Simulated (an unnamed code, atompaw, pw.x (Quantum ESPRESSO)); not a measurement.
# From atom to crystal: PAW (atompaw) potential for aluminium

atompaw 4.2.0.5 input, output lines left out:

```
Al 13
GGA-PBESOL scalarrelativistic loggrid 1500 logderivrange -3 5 201
3 3 0 0 0 0
3 1 1
0 0 0
c
c
v
c
v
2
3.00 2.20 2.95 1.60
y
-0.25
n
y
2.35
n
y
0.45
y
1.4
n
custom polynom gramschmidtortho sinc
3 0 troulliermartins
3.00
3.00
2.85
2.85
3.00
3.00
```

Atomic tests: cutoffs needed: 6 Ry and 6 Ry (the cutoffs (Ry, on a coarse ladder) from which the occupation-weighted sum of valence levels, in a spherical-Bessel basis at the reference potential, stays within 10 and 1 mRy of its value at 400 Ry); ghost test: no extra level below or beside the all-electron valence levels (s, p, d, f tested) (spherical-Bessel basis up to 400 Ry, 20 bohr box); lowest eigenvalue of the overlap operator: 0.18 (s channel).

Crystal test: fcc Al in pw.x 7.5, no spin, 14³ k-points, Fermi–Dirac smearing 0.01 Ry, cutoffs 40/400 Ry. The reference is all-electron LAPW (unnamed code) with the same functional, mesh and smearing; V0 and B0 come from Birch–Murnaghan fits to the pressures at five volumes. Errors are pseudo minus all-electron; Δ is the rms difference of the E(V) curves that follow from these fits, minima aligned, over ±6 % about the mean V0. Mesh and smearing are coarse, so the numbers serve the comparison and aren't converged zero-temperature values; the lattice is a test structure that the element need not adopt.

| V (Å³/atom) | P all-electron (GPa) | P pseudo (GPa) |
| --- | --- | --- |
| 15.397 | 4.49 | 4.63 |
| 15.802 | 2.01 | 2.12 |
| 16.207 | -0.16 | -0.06 |
| 16.612 | -2.03 | -1.96 |
| 17.017 | -3.66 | -3.60 |

All-electron: a0 = 4.015 Å (V0 = 16.18 Å³/atom), B0 = 81.2 GPa.

Pseudopotential: mean pressure error (GPa): +0.10; a0 (Å): 4.016; a0 error (%): +0.04; B0 error (%): +0.3; Δ (meV/atom): 0.4. The largest radius (3.00 bohr) exceeds half the bond length (2.68 bohr), so the spheres overlap, which is one possible source of error among others.

Problem. At the middle volume, how do free energy and pressure move when the wave cutoff is lowered (ecutrho held at 400 Ry)?

Solution.

```csv
cutoff (Ry),shift of F (meV/atom),shift of P (GPa)
18,+0.1,+0.00
24,+0.0,+0.00
32,+0.0,+0.00
```

The run at the middle volume (104 k-points, 6 iterations) took about 4.7 s on one core of a shared host (AMD EPYC 9R45 96-Core Processor, 96 threads, 376 GiB, load 50).
